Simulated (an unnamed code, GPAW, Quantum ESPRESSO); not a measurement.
# Simulated XPS, UPS and emission spectra of BN, part 3 of 8

What would valence photoemission of BN look like, and what sets its shape?

unnamed code, Quantum ESPRESSO 7.5 and GPAW 26.7.0; DFT, PBE, plane-wave PAW, default files, scalar-relativistic (the session's first sound run).

So far, pressure (GPa): step 2 (self-consistent run, DOS and bands, PBE) 7.98; step 3 (with PBEsol) 1.95; step 4 (a coarser DOS mesh, PBE) 7.98.

The database entry behind the starting cell has ideal inner coordinates that were not refined, so it need not match the best structure at ambient conditions.

## 5. Another volume

A changed volume shows how band widths and levels follow the bond length.

The cell differs from the one that the last finished run ended in (a 2.536 → 2.569 Å, b 2.536 → 2.569 Å, c 4.199 → 4.254 Å).

input.yaml reads:

```yaml
crystal:
  lattice:
    - [2.5693722481, 0.0, 0.0]
    - [-1.284686124, 2.2251416386, 0.0]
    - [0.0, 0.0, 4.2542563366]
  atoms:
    - { symbol: "N", position: [0.3333333333, 0.6666666667, 0.875] }
    - { symbol: "N", position: [0.6666666667, 0.3333333333, 0.375] }
    - { symbol: B, position: [0.3333333333, 0.6666666667, 0.5] }
    - { symbol: B, position: [0.6666666667, 0.3333333333, 0.0] }
kpoints:
  mp_grid: { grid: [12, 12, 6] }
  band_path:
    path:
      - [[0.0, 0.0, 0.0], [0.5, 0.0, 0.0], [0.333333, 0.333333, 0.0], [0.0, 0.0, 0.0], [0.0, 0.0, 0.5], [0.5, 0.0, 0.5], [0.333333, 0.333333, 0.5], [0.0, 0.0, 0.5]]
      - [[0.5, 0.0, 0.5], [0.5, 0.0, 0.0]]
      - [[0.333333, 0.333333, 0.5], [0.333333, 0.333333, 0.0]]
    npoints: 10
scf:
  occupations: { method: fermi_dirac, width: 0.02 }
  n_extra_bands: 12
hamiltonian:
  xc: pbe
  pseudopotentials: { kind: paw }
output:
  forces: true
  stress: true
  dos:
    projected: true
    de: 0.05
    e_range: [-30, 12]
    nscf_kmesh: { grid: [18, 18, 10] }
  fatbands: true
```

Command:

```bash
$ dft run input.yaml --threads 2 --pin off --max-ram 6144MiB --backend cpu --events-out ev --progress --plain --runs-dir out
```

Numbers of over 12 decimals in the logs are rounded to 6 here.

The log of the run:

```text
[...]
Crystal: 4 atoms, lattice volume = 24.323 Å³
Basis set: ecut = 420 eV, 465 PW (Γ), exchange–correlation on 36×36×60 points (8 copies of the dense FFT grid, shifted against one another)
Bands: 20, of which v1, the nominal top of the filled ones, is band 8 counted from 1 (7 counted from 0)
Symmetry: 12 space group operations
[...]
k-points: 76 of 864 (time reversal used)
[...]
SCF iter   1: F=—  HF=-1084.472989 eV  |F-HF|=—  |Δ(HF+E_count)|=         —  Δρ=2.61e-3  dr2=8.66e-4  ethr=1.77e-3  ⟨swp⟩=4.8  Hψ=6868  notcnv=0  defer=124
[...]
SCF iter   6: F=-1084.473343 eV  HF=-1084.473343 eV  |F-HF|=4.32e-12  |Δ(HF+E_count)|=   1.08e-9  Δρ=3.58e-7  dr2=1.80e-11  ethr=3.89e-12  ⟨swp⟩=5.0  Hψ=5864  notcnv=0
SCF 1 converged in 6 iterations: F = -1084.473343 eV  dr2 = 1.80e-11
[...]
SCF converged after 6 iterations
Free energy (F): -1084.473343 eV
[...]
Internal energy: -1084.473343 eV  (E = F + TS)
E sigma→0 (E₀):  -1084.473343 eV
Fermi energy:    13.497547 eV
[...]
--- Forces (eV/Å), atoms counted from 1 ---
  atom   1  N      0.00000000     0.00000000    -0.01996524
  atom   2  N     -0.00000000     0.00000000    -0.01996524
  atom   3  B     -0.00000000    -0.00000000     0.01996232
  atom   4  B      0.00000000     0.00000000     0.01996232
  max |Σ_I F_I| component: 5.84e-6 eV/Å
--- Stress (GPa, compression-positive) ---
       -6.280093      -0.000000      -0.000000
        0.000000      -6.280093       0.000000
       -0.000000       0.000000      -7.421463
  P = ⅓ Tr σ = -6.6605 GPa (-66.605 kbar)
--- Band table (eV; the first three rows and the last of 76) ---
  k-point 0: bands = [... 4 lower, 8.8106, 10.6276, 10.8602, 10.8602, 19.1512, 19.1512, 19.2577, 20.0634, ... 8 higher]
  k-point 1: bands = [... 4 lower, 8.9241, 9.7390, 10.6899, 10.6899, 19.3450, 19.3450, 19.6504, 20.0683, ... 8 higher]
  k-point 2: bands = [... 4 lower, 9.2474, 9.2474, 10.2574, 10.2574, 19.8833, 19.8833, 20.0516, 20.0859, ... 8 higher]
  k-point 75: bands = [... 4 lower, 3.3686, 3.3686, 7.9255, 7.9255, 19.9505, 19.9505, 20.9529, 20.9529, ... 8 higher]
```

It took 5.3 s on 2 threads of Arm Neoverse V2, shared host; peak memory 0.3 GiB; 10 s of CPU time.

This step gave:

```yaml
free_energy: -1084.4733 eV
fermi_energy: 13.50 eV
pressure: -6.661 GPa
gap_on_the_k_mesh: 5.275 eV
gap_on_the_path: 5.275 eV
least_direct_gap_on_the_path: 8.156 eV
```

Electronic bands along the path, in eV, zero at the valence-band maximum; v1 is the highest filled band, c1 the lowest empty one:

```
    point     v4     v3     v2     v1    c1
        Γ  -2.05  -0.23   0.00   0.00  8.29
  halfway  -3.70  -3.69  -1.54  -1.12  7.21
        M  -6.73  -4.83  -4.24  -2.06  6.64
  halfway  -6.37  -6.29  -4.43  -3.51  6.42
        K  -7.08  -5.28  -5.25  -5.25  5.28
  halfway  -5.52  -3.58  -2.13  -1.87  8.32
        Γ  -2.05  -0.23   0.00   0.00  8.29
  halfway  -1.80  -1.80  -0.36  -0.36  8.72
        A  -1.14  -1.14  -1.14  -1.14  9.25
  halfway  -3.96  -3.96  -2.58  -2.58  7.79
        L  -3.65  -3.65  -3.46  -3.46  6.50
  halfway  -5.58  -5.58  -3.09  -3.09  7.85
        H  -7.49  -7.49  -2.94  -2.94  9.09
  halfway  -4.17  -4.17  -3.37  -3.37  8.71
        A  -1.14  -1.14  -1.14  -1.14  9.25
jump to L  -3.65  -3.65  -3.46  -3.46  6.50
  halfway  -5.34  -4.51  -3.37  -2.59  6.74
        M  -6.73  -4.83  -4.24  -2.06  6.64
jump to H  -7.49  -7.49  -2.94  -2.94  9.09
  halfway  -8.05  -6.07  -3.93  -3.93  6.79
        K  -7.08  -5.28  -5.25  -5.25  5.28
```

Of the projections kept (N s, N p, B s, B p, not projected), the largest for each band there; the rest of the weight can lie on other orbitals:

| point | v4 | v3 | v2 | v1 | c1 |
| --- | --- | --- | --- | --- | --- |
| Γ | N p 0.75 | N p 0.88 | N p 0.91 | N p 0.91 | B p 0.89 |
| M | N p 0.65 | N p 0.65 | N p 0.62 | N p 0.76 | B p 0.41 |
| K | N p 0.62 | N p 0.68 | N p 0.64 | N p 0.64 | B p 0.56 |
| Γ | N p 0.75 | N p 0.88 | N p 0.91 | N p 0.91 | B p 0.89 |
| A | N p 0.81 | N p 0.81 | N p 0.81 | N p 0.81 | B p 0.37 |
| L | N p 0.69 | N p 0.69 | N p 0.72 | N p 0.72 | B p 0.56 |

The electronic bands as a text plot (rows in eV, shown from -8.0 to 9.4 only):

```
    9.0 |                        +++++        +++   +++++    +
    8.3 |+                +++++++     +      +   +++
    7.6 | +++     +      +             +    +                 +
    6.9 |    +++++      +               ++++              +++
    6.1 |          +   +                                 +     +
    5.4 |           +++                                         +
    4.7 |
    4.0 |
    3.2 |
    2.5 |
    1.8 |
    1.1 |
    0.3 |                     *
   -0.4 |***                ******
   -1.1 | * **             **   * ***                  **
   -1.8 |* * *****        *  *****  ***              **     *
   -2.6 |**** *   *      * ***       *                    **
   -3.3 | * *  *        * * *    *    ****************   **  **
   -4.0 |  * *  ****   **              ** **        *    * **  *
   -4.7 |    ***** ** ** * *      *         *      *      ***
   -5.5 |   * *   * **  * **       ****           *  ****      **
   -6.2 |          *  **  *       *          *   *  *      *  *
   -6.9 |      ********* *             *      * *           **  *
   -7.6 |    * ****   ***        *             *   *        ** *
         Γ      M    K        Γ   A       L    H       A|L M|H  K
```

The DOS has structure finer than the step of the table below, so its rows give means over 1 eV, whole bins alone (the curve runs from -21.5 to 14.6 eV). Peaks (eV: height): total -14.7: 1.94, -2.9: 2.82, 10.5: 3.03, 12.3: 2.40; N 2p -8.7: 1.01, -7.4: 0.879, -2.9: 2.01, 12.4: 0.528; B 2p 8.0: 0.921, 9.0: 1.07, 10.5: 1.46, 12.3: 0.939; B 2s 10.4: 0.462, 11.4: 0.364, 12.3: 0.487, 14.0: 0.385; N 2s -14.7: 1.17, 8.0: 0.282, 10.7: 0.243.

Table of DOS by E, zero at the valence-band maximum; means over each step; values in states/eV/cell:

```
E (eV)    total     N 2p     B 2p     B 2s     N 2s
   -21        0        0        0        0        0
   -20   0.0766  0.00167   0.0106   0.0317   0.0324
   -19    0.301   0.0139   0.0786   0.0859    0.122
   -18    0.462   0.0278    0.143   0.0949    0.194
   -17    0.660   0.0400    0.210    0.103    0.304
   -16     1.08   0.0458    0.340    0.120    0.568
   -15     1.36   0.0253    0.474   0.0517    0.802
   -14   0.0634   5.3e-4   0.0224   4.8e-4   0.0398
   -13        0        0        0        0        0
   -12        0        0        0        0        0
   -11  0.00209  0.00124   4.7e-4   3.5e-4   1.5e-5
   -10    0.255    0.156   0.0482   0.0443  0.00527
    -9     1.27    0.773    0.251    0.199   0.0426
    -8     1.12    0.683    0.211    0.158   0.0635
    -7     1.07    0.653    0.234    0.117   0.0591
    -6     1.18    0.742    0.285   0.0955   0.0502
    -5     1.40    0.908    0.369   0.0774   0.0405
    -4     1.71     1.15    0.455   0.0645   0.0327
    -3     2.16     1.54    0.550   0.0443   0.0237
    -2     1.24    0.934    0.272   0.0156  0.00940
    -1    0.526    0.429   0.0883  0.00328  0.00275
     0   0.0789   0.0689  0.00923   1.0e-4   1.5e-4
     1        0        0        0        0        0
     2        0        0        0        0        0
     3        0        0        0        0        0
     4        0        0        0        0        0
     5  0.00374   9.1e-4  0.00206   1.8e-6   1.6e-6
     6    0.114   0.0248   0.0604  0.00182  0.00577
     7     1.14    0.132    0.570   0.0991    0.201
     8     1.34    0.161    0.726   0.0991    0.223
     9     1.35    0.187    0.806   0.0854    0.153
    10     1.54    0.250    0.774    0.210    0.122
    11     2.14    0.369    0.967    0.321    0.205
    12     1.76    0.372    0.694    0.360    0.147
    13     1.58    0.352    0.600    0.338    0.138
    14     1.62    0.400    0.612    0.342    0.127
```

Simulated valence spectra by photon energy, shown to 13 eV, since a deeper line would dwarf them at some energies; the 100 % can be that line's tail at the edge; this run's widths, added to any smearing of the DOS itself: Gaussian 0.3 eV, Lorentzian 0.05 eV plus 0.03 an eV of depth. Intensity against binding energy, zero at the valence-band maximum; values in % of the maximum within 13 eV:

```
binding energy (eV)  21.2 eV  40.8 eV  1486.7 eV  2150 eV  9251.7 eV
                 -1    0.589    0.625       1.06     1.07       1.06
                  0     3.20     3.34       2.61     2.32       1.65
                  1     25.5     26.3       16.1     13.4       7.34
                  2     56.1     56.8       37.2     31.6       19.2
                  3     99.4     99.4       72.3     63.3       42.9
                  4     73.0     73.1       70.3     65.2       53.1
                  5     56.6     57.1       70.4     67.9       61.0
                  6     46.0     47.3       76.2     75.7       72.8
                  7     37.6     39.4       78.6     79.6       79.5
                  8     39.6     42.1       90.0     91.3       91.4
                  9     45.2     47.5       85.7     85.3       81.4
                 10     10.6     11.3       22.2     22.2       21.6
                 11     1.64     2.02       8.98     9.56       10.6
                 12        -     1.29       11.5     12.5       14.5
```

Spectra as before, but with a recipe of its own (widths, and in some runs the light), which changes peak heights and what is resolved: Gaussian 0.3 eV, Lorentzian 0.05 eV plus 0.03 times the binding energy, unpolarised light, analyser at 90°, Fermi edge at 77 K; some photon energies differ too.

Side by side:

| quantity | this run | base run | difference |
| --- | --- | --- | --- |
| gap on the path (eV) | 5.2746 | 5.2181 | 0.0565 |
| least direct gap on the path (eV) | 8.1556 | 8.3547 | -0.199 |
| gap on the k-mesh (eV) | 5.2746 | 5.2181 | 0.0565 |

The two runs differ clearly in the least direct gap on the path: 8.16 eV against 8.35 eV.

At this level the gap is 5.27 eV on the path.

(Part 3 of 8 ends here.)

[Logs are printed without paths, hosts, clocks, repeated set-up lines and the standing remarks that a program may print on its own settings, such as how far it seeks lower states.]

[Hosts, paths, dates, database ids (printed as entryN), source tags and the programs' standing remarks are cut or masked in the printed files.]

[Maps of the electrostatic potential energy from the unnamed code leave out the sawtooth potential of an applied field or a dipole correction, so their vacuum need not be flat; work functions include it.]

[Peak lists hold at most the 14 tallest peaks of each spectrum; further lines can be left out.]
